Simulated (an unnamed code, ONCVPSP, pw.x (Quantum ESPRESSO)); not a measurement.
## germanium: does the ONCV potential hold in the solid?

germanium (Ge), optimised norm-conserving Vanderbilt (ONCV), made with ONCVPSP 4.0.1.1 (patched build) (PBE, scalar-relativistic). Core [Ar] 3d10, reference 4s2 4p1.75 (charge +0.25). Waves: 4s: rc 1.70 bohr, ncon 3, nbas 8, qcut 4.8 1/bohr, 1 projector; 4p: rc 2.30 bohr, ncon 4, nbas 7, qcut 3.3 1/bohr, 2 projectors, debl 2.6 Ha; d scattering state at 0.19 Ha: rc 1.75 bohr, ncon 4, nbas 8, qcut 5 1/bohr, 1 projector. Local part: polynomial inside 1.50 bohr (lpopt 2, dvloc0 1 Ha). Core correction: none.

Crystal test: diamond Ge in pw.x 7.5, no spin, 8³ k-points, Fermi–Dirac smearing 0.01 Ry, cutoffs 35/140 Ry. The reference is all-electron LAPW (unnamed code) with the same functional, mesh and smearing; V0 and B0 come from Birch–Murnaghan fits to the pressures at five volumes. Errors are pseudo minus all-electron; Δ is the rms difference of the E(V) curves that follow from these fits, minima aligned, over ±6 % about the mean V0. Mesh and smearing are coarse, so the numbers serve the comparison and aren't converged zero-temperature values; the lattice is a test structure that the element need not adopt.

```csv
V (Å³/atom),P all-electron (GPa),P pseudo (GPa)
22.753,3.34,4.28
23.352,1.55,2.44
23.951,0.00,0.83
24.550,-1.34,-0.58
25.149,-2.50,-1.79
```

All-electron: a0 = 5.765 Å (V0 = 23.95 Å³/atom), B0 = 57.6 GPa.

Pseudopotential: mean pressure error (GPa): +0.82; a0 (Å): 5.792; a0 error (%): +0.47; B0 error (%): -2.4; Δ (meV/atom): 4.2.

Problem. At the middle volume, how do free energy and pressure move when the wave cutoff is lowered (ecutrho kept at four times it)?

Solution.

```
cutoff (Ry)  shift of F (meV/atom)  shift of P (GPa)
         16                 +336.3             -1.22
         21                  +98.8             -0.73
         28                  +14.4             -0.43
```

The run at the middle volume (29 k-points, 6 iterations) took about 6.6 s on one core of a shared host (Neoverse-N1, 64 threads, 124 GiB, load 58).
